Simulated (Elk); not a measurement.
A metal with nuclear charge 39.00 (Y)

Elk 11.2.3 (with local patches), all-electron APW+lo, PBE, scalar-relativistic bands, R·Kmax = 7.5, lmax = 8, energies extrapolated to zero smearing, Fermi–Dirac smearing of 0.054 eV, spheres of 2.60 bohr, meshes bcc 13×13×13, fcc 13×13×13, hcp 12×12×7; all structures at 34.59 Å³/atom, hcp at c/a = 1.62. For eight real non-magnetic metals such differences agreed with a second LAPW code within 2 meV/atom on the same meshes, but the meshes themselves leave up to 10 meV/atom. N(EF) comes from the interpolated density of states. The volume was set, not relaxed.

```
structure  E − E(bcc, no spin) (meV/atom)  N(EF), interpolated DOS (states/eV/atom)
      bcc                             0.0                                      2.57
      fcc                               ?                                      1.89
      hcp                               ?                                      2.03
```

(1) Fill in "E − E(bcc, no spin) (meV/atom)" for the row "fcc".

(2) Give the missing entry: row "hcp", column "E − E(bcc, no spin) (meV/atom)".

Answers

(1) -92.6.

(2) -116.0.

Cost: 3 timed runs behind this took 11 to 25 s of wall time each, on one thread of Arm Neoverse V1. Launch command: `OMP_NUM_THREADS=1 elk`. The hosts were shared with other jobs, which can slow a run.
